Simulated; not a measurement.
B started on a Ti site and an O vacancy, 1.98 Å apart on the ideal sites in rutile TiO2, 71 atoms, charge +1

All numbers come from an electronic-structure code (PAW, plane waves, no spin–orbit coupling) at the single k point (¼, ¼, ¼) without its symmetry partners. The atoms were relaxed with PBEsol in a fixed cell; other functionals are single points on those atoms unless said otherwise. The valence top and gap of the host come from its small cell on a dense mesh, with the band extrema sought between the mesh points, lined up by the mean potential, PBEsol gap 1.87 eV, r²SCAN gap 2.24 eV. The charge correction uses an assumed dielectric constant of 100.

Cell: a = 9.183 Å, b = 9.183 Å, c = 8.817 Å, α = 90.00°, β = 90.00°, γ = 90.00°.

Nearest atoms after relaxation, from the placed atom (for vacancies from the middle of the vacant sites): O at 1.39 Å, O at 1.40 Å, O at 1.40 Å, O at 2.47 Å, O at 2.90 Å, O at 2.90 Å, Ti at 2.95 Å, Ti at 2.96 Å.

Chemical potentials μ are those of reference phases of the elements at zero temperature by the same functional (the usual solids, diamond for C, grey Sn, and the molecules H2, N2, O2, F2, Cl2, Br2 and S8).

| functional | E(defect) − E(host) − Σ nμ + q·E_VBM (eV) | monopole (eV) | alignment (eV) | formation energy at E_F = VBM (eV) | moment (μB) | wall time, shared host |
| --- | --- | --- | --- | --- | --- | --- |
| PBEsol | 5.06 | 0.02 | -0.39 | 4.69 | 0 (no spin) | 68 s on NVIDIA H100 (relaxation) |

**Question.** Estimate the formation energy and moment that r²SCAN gives on these atoms.

**Answer.** 5.01 eV at E_F = VBM (5.38 eV before the monopole term 0.02 eV and the alignment -0.39 eV), moment 0 (no spin).

r²SCAN one-electron levels near the gap (the ten most localised at most), from the host's valence top, not corrected for the charge's images:

| level (eV) | spin | filling | atoms sharing it | element of the atom with most weight |
| --- | --- | --- | --- | --- |
| -0.21 | both | 2.00 | 44.8 | spread |
| 2.39 | both | 0.00 | 19.3 | Ti |
| 2.42 | both | 0.00 | 19.1 | Ti |
| 2.52 | both | 0.00 | 18.9 | Ti |

All elements are taken at their own reference at once; growth conditions shift these energies, within the limits that competing phases set.

One k point and a cell of this size can leave errors of several tenths of an eV in such numbers.
